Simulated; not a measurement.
Computed with DFT PBE, scalar-relativistic, plane waves, PAW. All cells share a 420 eV cutoff and Γ-centred k meshes spaced at most about 0.3 Å⁻¹ (about 0.25 or finer for metals, 2π included). No spin polarisation.

Energies over the elements count from the elements' standard structures at the same level (O₂ as a molecule), with no fitted energy shifts.

All energies are static (0 K, no zero-point motion). Only the structures computed here compete, so a lower one can exist. Spin–orbit coupling, which can matter for Hf, is left out. An odd number of electrons in the primitive cell allows no gap without spin; a larger cell or a magnetic state could open one. The cell is a metal run without spin; a magnetic state may lie lower.

A search for YHf2O2 gave 4 distinct relaxed structures. Coordination counts O atoms around Hf and Y (those within 1.25 times the shortest such distance or 1.15 times the sum of covalent radii; the shortest distance is added where it is long for a bond). Cells relaxed within their symmetry can be saddle points.

Question: Which structure of YHf2O2 came out lowest?

Answer: The one with space group P-3m1 (No. 164), reached from: EuMg2Bi2 type (P-3m1). It has a = 3.262 Å, c = 8.147 Å, 15.0 Å³/atom, no gap on the mesh. Around Y lie 6 O at 2.34 Å, 6 Y at 3.26 Å and 6 Hf at 3.40 Å; around Hf lie 3 O at 2.37 Å, 9 Hf at 3.13–3.26 Å and 3 Y at 3.40 Å; O has 3 Y at 2.34 Å and 3 Hf at 2.37 Å. Its energy over the elements is −2.03 eV/atom. It lies below the elements, which doesn't yet make it stable against other compounds or structures. An observed structure of this formula, if there is one, may be missing.

Space group P-3m1 (No. 164). a = 3.262 Å, b = 3.262 Å, c = 8.147 Å, α = 90.00°, β = 90.00°, γ = 120.00°
```
atom  site  symmetry       x       y       z
   Y    1a      -3m.  0.0000  0.0000  0.0000
  Hf    2d       3m.  0.6667  0.3333  0.6531
   O    2d       3m.  0.6667  0.3333  0.1698
```

Question: How much higher is the Pn-3m structure with 18.7 Å³/atom and coordination Y 4, Hf 6 from 2.9 Å (reached from: random cell)?

Answer: 2.82 eV/atom. It has no gap on its mesh.

Question: How much higher is the I4/mmm structure with 20.2 Å³/atom and coordination Y 2, Hf 4 (reached from: BaAs2Rh2 type (I4/mmm))?

Answer: 0.43 eV/atom. It has no gap on its mesh.

Some candidate types were left out of the draw beforehand, so a known form may be missing.
